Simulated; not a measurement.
Input

```yaml
crystal:
  lattice:
    - [0.0, 2.7437920177, 2.7437920177]
    - [2.7437920177, 0.0, 2.7437920177]
    - [2.7437920177, 2.7437920177, 0.0]
  atoms:
    - { symbol: Ru, position: [0.125, 0.125, 0.125] }
    - { symbol: Ru, position: [0.875, 0.875, 0.875] }
hamiltonian:
  xc: rpbe
  pseudopotentials:
    kind: paw
    paw:
      Ru: "pseudopotentials/Ru.paw"
basis:
  ecutwfc: 420
  fft_grid_basis: typed
kpoints:
  mp_grid: { grid: [16, 16, 16], shift: [0, 0, 0] }
magnetization:
  spin_polarized: false
scf:
  occupations: { method: fermi_dirac, width: 0.1 }
```

Terminal output

```
Engine: dft, x86_64-unknown-linux-gnu
Pseudopotentials: kind: paw
Pseudopotential: Ru, paw, valence charge 16, recommended cutoff 420 eV (normal) 
Functional definition: RPBE
  parameter kappa = 0.804
  parameter beta = 0.06672455060314922
  exchange = rpbe_x(kappa = kappa, mu = beta*pi^2/3)
  correlation = pbe_c(beta = beta)
Crystal: 2 atoms, lattice volume = 41.313 Å³
Basis set: ecut = 420 eV, 869 PW (Γ)
Bands: 20, of which v1, the nominal top of the filled ones, is band 16 counted from 1 (15 counted from 0)
Symmetry: 48 space group operations
Space group: Fd-3m (ITA 227), of the structure as read, at distance tolerance 3.5e-5 Å
k-points: 145 of 4096
Non-local potential: Ru, projectors of the file, l = 0: 3, l = 1: 2, l = 2: 2, l = 3: 1
PAW form: soft (Blöchl's): semilocal exchange-correlation on the pseudo side does not see the compensation charge
PAW frozen core: Ru, regenerated for the run's functional, and the local potential with it (the file was generated under x = pbe(κ = 0.804, μ = 0.2195149727645171), c = pbe(β = 0.06672455060314922))
PAW one-centre angular grid: Ru, 590 points (default); XC on 64 Gauss nodes
Initial density: superposition of atomic densities (neutral atoms: chi_scale 0, normalization atom), corrected by the library's trained network
Initial wavefunctions: pseudopotential atomic-orbital guess
Functional: x = rpbe, c = pbe(β = 0.06672455060314922)
SCF iter   1: F=—  HF=-11769.781468 eV  |F-HF|=—  |Δ(HF+E_count)|=         —  Δρ=1.15e-2  dr2=5.28e-2  ethr=1.77e-3  ⟨swp⟩=5.3  Hψ=12308  notcnv=0
SCF iter   2: F=—  HF=-11769.773559 eV  |F-HF|=—  |Δ(HF+E_count)|=   7.91e-3  Δρ=5.26e-3  dr2=1.25e-2  ethr=1.65e-4  ⟨swp⟩=1.2  Hψ=4269  notcnv=0
SCF iter   3: F=—  HF=-11769.771393 eV  |F-HF|=—  |Δ(HF+E_count)|=   2.17e-3  Δρ=1.00e-3  dr2=4.18e-4  ethr=3.89e-5  ⟨swp⟩=2.0  Hψ=4325  notcnv=0
SCF iter   4: F=—  HF=-11769.771402 eV  |F-HF|=—  |Δ(HF+E_count)|=   8.43e-6  Δρ=2.49e-4  dr2=4.09e-5  ethr=1.31e-6  ⟨swp⟩=2.1  Hψ=4572  notcnv=0
SCF iter   5: F=—  HF=-11769.771403 eV  |F-HF|=—  |Δ(HF+E_count)|=   1.58e-6  Δρ=9.33e-5  dr2=2.66e-6  ethr=1.28e-7  ⟨swp⟩=2.0  Hψ=4155  notcnv=0
SCF iter   6: F=—  HF=-11769.771407 eV  |F-HF|=—  |Δ(HF+E_count)|=   3.06e-6  Δρ=2.36e-5  dr2=2.06e-7  ethr=8.31e-9  ⟨swp⟩=2.0  Hψ=4364  notcnv=0
SCF iter   7: F=-11769.771407 eV  HF=-11769.771407 eV  |F-HF|=1.53e-8  |Δ(HF+E_count)|=   4.16e-7  Δρ=4.75e-6  dr2=5.06e-9  ethr=3.13e-10  ⟨swp⟩=2.4  Hψ=5885  notcnv=0
SCF 1 converged in 7 iterations: F = -11769.771407 eV  dr2 = 5.06e-9
SCF converged after 7 iterations
Free energy (F): -11769.771407 eV
Harris-Foulkes:  -11769.771407 eV  (|F-HF|=1.53e-8)
Internal energy: -11769.708081 eV  (E = F + TS)
E sigma→0 (E₀):  -11769.739744 eV
Entropy (-TS):   -0.063326 eV (-31.663 meV/atom)
Fermi energy:    13.931631 eV
--- Per-component energies (eV) ---
  E_band       = -398.671046
  E_kinetic    = 1028.714024
  E_local      = -3907.250110  (includes V_loc(G=0)·N_el)
  E_nonlocal   = 688.414261
  E_hartree    = 1355.403466
  E_xc         = -378.435446
  E_vxc        = -473.926461  (∫ρ·V_xc dr)
  E_paw        = -6937.747724  (= ΣΔE_a)
  E_vpaw       = -445.430101  (= ΣTr[D̂ρ^β])
  E_aug_tail   = -0.000357  (compensation charges beyond the density's cutoff)
  E_ewald      = -3618.605800
  E_core_change = -0.200394  (= ΣΔE_core)
  E_smearing   = -0.063326  (= −TS)
  E_closure    = 0.000000  (closes the sum)
  Σ components = -11769.771407   (vs F -11769.771407, Δ=0.00e0)
```

Cost: the run behind this (2 atoms in its input) took 1.5 s (wall time) on 2 threads of Intel Xeon 6975P-C (Granite Rapids). The host was shared, and the program was a development build.
